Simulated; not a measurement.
## From Ti2Cl to Hf2Cl

These are results of DFT PBE, scalar-relativistic, plane waves, PAW, not measurements. All cells share a 420 eV cutoff and Γ-centred k meshes spaced at most about 0.3 Å⁻¹ (about 0.25 or finer for metals, 2π included). No spin polarisation.

Formation energies are uncorrected and refer to the elements' standard structures at the same level (Cl₂ as a molecule).

Ti2Cl in the anti-rutile type (P4_2/mnm (No. 136); invented) has a = 5.534 Å, c = 3.356 Å, 17.13 Å³/atom, shortest distance 2.28 Å (Ti–Cl), formation energy -0.13 eV/atom, no gap on its mesh:

```
CELL_PARAMETERS angstrom
5.53366 0.00000 0.00000
0.00000 5.53366 0.00000
0.00000 0.00000 3.35619
ATOMIC_POSITIONS crystal
Ti 0.29171 0.29171 0.00000
Ti 0.20829 0.79171 0.50000
Ti 0.70829 0.70829 0.00000
Ti 0.79171 0.20829 0.50000
Cl 0.00000 0.00000 0.00000
Cl 0.50000 0.50000 0.50000
```

Question: Predict cell, gap and energy of Hf2Cl in the same type.

Answer: Hf2Cl (invented) has a = 6.165 Å, c = 3.245 Å, 20.56 Å³/atom, shortest distance 2.39 Å (Hf–Cl), formation energy 0.07 eV/atom, no gap on its mesh. The volume per atom changes by +20.0 % and the formation energy by +0.20 eV/atom (from unrounded values). The covalent radius goes from 1.60 Å (Ti) to 1.75 Å (Hf), a change of +0.15 Å, and the nearest contact of that site goes from 2.28 Å (Ti–Cl) to 2.39 Å (Hf–Cl); the electronegativity goes from 1.54 to 1.30. The lowest form of Ti2Cl computed here is another, R-3m (invented), 0.62 eV/atom lower. The lowest form of Hf2Cl computed here is another, I4/mmm (invented), 0.36 eV/atom lower.

```xyz
6
Lattice="6.1654 0.0000 0.0000 0.0000 6.1654 0.0000 0.0000 0.0000 3.2452" Properties=species:S:1:pos:R:3 pbc="T T T"
Hf    1.6920    1.6920    0.0000
Hf    1.3907    4.7747    1.6226
Hf    4.4734    4.4734    0.0000
Hf    4.7747    1.3907    1.6226
Cl    0.0000    0.0000    0.0000
Cl    3.0827    3.0827    1.6226
```

These runs have no spin–orbit coupling, which can matter for Hf. A cell with a positive formation energy lies above its elements. Some structure types and database cells were kept out of the candidates from the start, so a known form may be missing.

The expansion from Ti2Cl to Hf2Cl is strongly anisotropic: a lengthens from 5.534 to 6.165 Å while c shrinks from 3.356 to 3.245 Å. Larger atomic size alone would not shorten c. Because metal atoms repeat along this axis, the contraction suggests stronger Hf–Hf bonding through the more extended 5d orbitals. Both compounds keep most of their metal valence electrons after chlorine is reduced to chloride, so the absence of a gap is expected.

The lower electronegativity of Hf would favour a more exothermic chloride, yet the formation energy rises from -0.13 to 0.07 eV/atom. Probably the anti-rutile framework recovers too little of the strong metal–metal cohesion lost from elemental Hf. The positive value counts against this arrangement, not the composition, since the I4/mmm form lies 0.36 eV/atom lower and therefore below the elements. Whether either subchloride resists disproportionation into metal and a higher chloride remains open.
